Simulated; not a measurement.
# SrCl2: the cell at several levels of theory

One table from this session's results is given with a row withheld; the runs are named, their logs left out.

Program: an electronic-structure code. PAW datasets, plane waves, zero pressure. All values are calculated for a non-magnetic cell, which may be hypothetical.

## The structure to begin with

The sheet's in-plane cell has a = 3.766 Å, b = 3.766 Å (γ = 120.0°), and its outermost atoms lie 3.68 Å apart along the normal. Sr has 6 Cl at 2.85 Å; Cl has 3 Sr at 2.85 Å.

As a file:

```
Sr Cl
1.0
     3.76565    0.00000    0.00000
    -1.88282    3.26115    0.00000
     0.00000    0.00000   18.00000
Sr Cl
1 2
Direct
  0.33333 0.66667 0.50000
  0.66667 0.33333 0.60213
  0.66667 0.33333 0.39787
```
Periodic in the plane only; c spans the vacuum.

The first run:

input.yaml reads:

```yaml
crystal:
  lattice:
    - [3.76564779, 0.0, 0.0]
    - [-1.882823895, 3.2611466478, 0.0]
    - [0.0, 0.0, 18.0]
  atoms:
    - { symbol: Sr, position: [0.3333333333, 0.6666666667, 0.5] }
    - { symbol: Cl, position: [0.6666666667, 0.3333333333, 0.60213043] }
    - { symbol: Cl, position: [0.6666666667, 0.3333333333, 0.39786957] }
  periodic: [true, true, false]
kpoints:
  mp_grid: { grid: [12, 12, 1] }
hamiltonian:
  xc: pbe
scf:
  occupations: { method: fermi_dirac, width: 0.02 }
relax:
  f_tol: 0.005
  cell: {}
output:
  write_density: true
  write_potential: true
  elf: true
  volumetric_format: npy
```

Steps of the session up to this table: Relaxing with PBE; r2SCAN: cell and atoms; Relaxation with PBEsol; Relaxation with LDA; Relaxation with HSE06.

One table of the session follows, with a row left open; its other results are not shown here.

```
 level  a (Å)  area (Å²/atom)
   PBE  4.215           5.128
r2SCAN  4.187           5.061
PBEsol  4.140           4.947
   LDA  4.065           4.771
 HSE06      ?               ?
```

**Question.** Estimate the row for HSE06.

As computed: a (Å): 4.205; area (Å²/atom): 5.105. In the column «a (Å)» it lies between r2SCAN (4.187) and PBE (4.215).

In words: From the start to the first minimum the area moved by +25.3 %. The area runs from LDA (least) to PBE (most), a spread of 7.5 %, or 3.7 % in length if all axes shared it alike. The meshes differ: PBE 12×12×1, r2SCAN 6×6×1, PBEsol 6×6×1, LDA 6×6×1, HSE06 6×6×1.

Limits of these values: Warnings in the runs' records: band table not solved further, xc potential rough in thin density, slab cell height set.

Wall-clock times with 3 atoms in the input: LDA relaxation, 11 s; PBEsol relaxation, 14 s; PBE relaxation, 16 s; r2SCAN relaxation, 17 s; HSE06 relaxation, 91 s. They ran on one NVIDIA H100 GPU, with 2 threads of AMD EPYC 7R13 (Zen 3). Each time covers all that its run computed. The hosts were shared, so the times are rough. The program was a development build.
